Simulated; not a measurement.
## V3Te8Mo (P-3m1) at 3 levels of theory

One geometry, relaxed with PBE; plane waves with PAW potentials, scalar-relativistic. Collinear spin, ending at -0.9 μB a primitive cell. Gaps are the least over mesh and band path; pressure is positive in compression.

```yaml
crystal:
  lattice:
    - [3.58420, 0.00000, 0.00000]
    - [-1.79210, 3.10401, 0.00000]
    - [0.00000, 0.00000, 29.95844]
  atoms:
    - { symbol: V, position: [0.00000, 0.00000, 0.25166] }
    - { symbol: V, position: [0.00000, 0.00000, 0.50012] }
    - { symbol: V, position: [0.00000, 0.00000, 0.74821] }
    - { symbol: Te, position: [0.66667, 0.33333, 0.19362] }
    - { symbol: Te, position: [0.66667, 0.33333, 0.44204] }
    - { symbol: Te, position: [0.66667, 0.33333, 0.69023] }
    - { symbol: Te, position: [0.66667, 0.33333, 0.93914] }
    - { symbol: Te, position: [0.33333, 0.66667, 0.06086] }
    - { symbol: Te, position: [0.33333, 0.66667, 0.30970] }
    - { symbol: Te, position: [0.33333, 0.66667, 0.55813] }
    - { symbol: Te, position: [0.33333, 0.66667, 0.80628] }
    - { symbol: Mo, position: [0.00000, 0.00000, 0.00000] }
```

```
level  cutoff (eV)   k mesh  gap (eV)  pressure (GPa)  largest moment (μB)
  PBE          420  12×12×2         0             0.0                 0.88
```

Problem. What comes out on the same cell with r2SCAN, LDA?

Solution.
```json
{"level": "r2SCAN", "cutoff (eV)": "500", "k mesh": "12×12×2", "gap (eV)": "0", "pressure (GPa)": "1.0", "largest moment (μB)": "1.56"}
{"level": "LDA", "cutoff (eV)": "420", "k mesh": "12×12×2", "gap (eV)": "0", "pressure (GPa)": "-5.2", "largest moment (μB)": "0.55"}
```

The state reached may not be the lowest one. Spin-orbit coupling matters for the bands of heavy elements and is left out. The cell holds layers, chains or molecules and no dispersion correction was added, so their binding is poorly described.

The cell was found from a structure generator's guess, not taken from experiment.

Time and hardware: 4 of the runs behind this (inputs of 12 atoms) took 7.1 to 31 min of wall time each, on 4 threads of Intel Xeon at 2.7 GHz. For example: LDA single point, 8 min; PBE cell relaxation, 16 min; r2SCAN single point, 31 min. Launch command: `dft run input.yaml --threads 4 --pin off --max-ram 8192MiB --backend cpu --events-out ev --progress --plain --runs-dir out`. Each time covers all that its run computed. The hosts were shared, so the times are rough. The program was a development build.
